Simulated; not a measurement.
This input for wurtzite-structured ZrC was spoiled on purpose:

```yaml
crystal:
  lattice:
    - [3.886852045095, 2.886747153569e-11, 0.0]
    - [-1.943426022573, 3.36611261179, 0.0]
    - [0.0, 0.0, 4.7180910788]
  atoms:
    - { symbol: Zr, position: [0.6666666666667, 0.3333333333333, 0.0681625387] }
    - { symbol: Zr, position: [0.3333333333333, 0.6666666666667, 0.5681625387] }
    - { symbol: C, position: [0.6666666666667, 0.3333333333333, 0.5570374613] }
    - { symbol: C, position: [0.3333333333333, 0.6666666666667, 0.0570374613] }
basis:
  ecutwfc: 420
  ecutrho_ratio: 4
kpoints:
  mp_grid: { grid: [12, 12, 6] }
hamiltonian:
  xc: pbe
scf:
  occupations: { method: gaussian, width: 0.05 }
  max_iter: 50
output:
  forces: true
  stress: true
magnetization:
  spin_polarized: 2.5
```

Launched as:
```sh
dft run input.yaml --threads 2 --pin off --max-ram 2662MiB --backend cpu --events-out ev --progress --plain --runs-dir out
```

**Question.** What is wrong with it?

**Answer.** A value of the wrong type. Against the sound input: magnetization.spin_polarized: 2.5 (the cap on iterations is only a precaution).

What the program printed:

```
Error: YAML parse error: error: line 25 column 19: invalid boolean (strict mode expects true/false)
  --> <input>:25:19
   |
```

The input was refused before any iteration. Cost: 0.03 s on 2 threads of Arm Neoverse V2 (shared host), peak memory 0.022 GiB. The run before the change (PBE, 420 eV, 12×12×6 mesh) gave:

```tsv
run	P (GPa)	gap on the mesh (eV)	cell moment (μB)	largest force component (eV/Å)
sound	0.0	metal	–	0.000
```

The start was a prototype's sites filled with these elements. The Crystallography Open Database lists the compound in space group Fm-3m (rock salt), so this is a trial structure.
